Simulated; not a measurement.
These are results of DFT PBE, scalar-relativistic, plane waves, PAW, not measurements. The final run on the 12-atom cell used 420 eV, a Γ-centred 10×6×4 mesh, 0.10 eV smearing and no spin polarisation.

Formation energies are uncorrected and count from the elements' standard states at the same level.

Problem. Propose a candidate for an orthorhombic metal that holds Mg and 2 more elements, with a formation energy near −0.26 eV/atom and about 25 Å³ per atom, in a cell of 12 atoms.

Solution. MgZn5Te6, space group Pmmm (No. 47). Around Mg lie 6 Te at 2.92–2.96 Å; Zn on a site of symmetry mm2 is surrounded by 6 Te at 2.87–2.92 Å; Zn on a second site of symmetry mm2 is surrounded by 6 Te at 2.90–2.92 Å; Te on a site of symmetry mm2 is surrounded by 6 Zn at 2.89–2.92 Å; 4 more sites not described.

```
Mg Zn Te
1.0
     4.08665    0.00000    0.00000
     0.00000    5.83113    0.00000
     0.00000    0.00000   12.34679
Mg Zn Te
1 5 6
Cartesian
  0.0000 0.0000 6.1734
  0.0000 0.0000 2.0191
  2.0433 2.9156 4.0931
  2.0433 2.9156 8.2537
  0.0000 0.0000 10.3277
  2.0433 2.9156 0.0000
  0.0000 2.9156 2.0389
  2.0433 0.0000 4.0287
  0.0000 2.9156 6.1734
  2.0433 0.0000 8.3181
  0.0000 2.9156 10.3079
  2.0433 0.0000 0.0000
```

| Quantity | Value |
| --- | --- |
| Volume per atom | 24.52 Å³ |
| Density | 6.30 g/cm³ |
| Energy over the elements | −0.26 eV/atom |
| Gap on the 10×6×4 mesh of the 12-atom cell | 0 eV (a metal) |

The cell was found from a structure generator's guess, not taken from experiment. The answer needn't be unique; the calculation gave this one.

These runs have no spin–orbit coupling, which can matter for Te. The reference form of Te is held partly by dispersion forces, which this level lacks. A structure relaxed within its symmetry needn't be a true minimum.

Wall-clock times with 12 atoms in the input, where recorded: PBE single point, 18 s; PBE cell relaxation, 8.6 min. They ran on one thread of Intel Xeon 6975P-C (Granite Rapids). Launch command: `dft run input.yaml --threads 1 --pin off --max-ram 2560MiB --backend cpu --events-out ev --progress --plain --runs-dir out`. The times give a sense of scale, and aren't a controlled comparison. The hosts were shared, and the program was a development build.
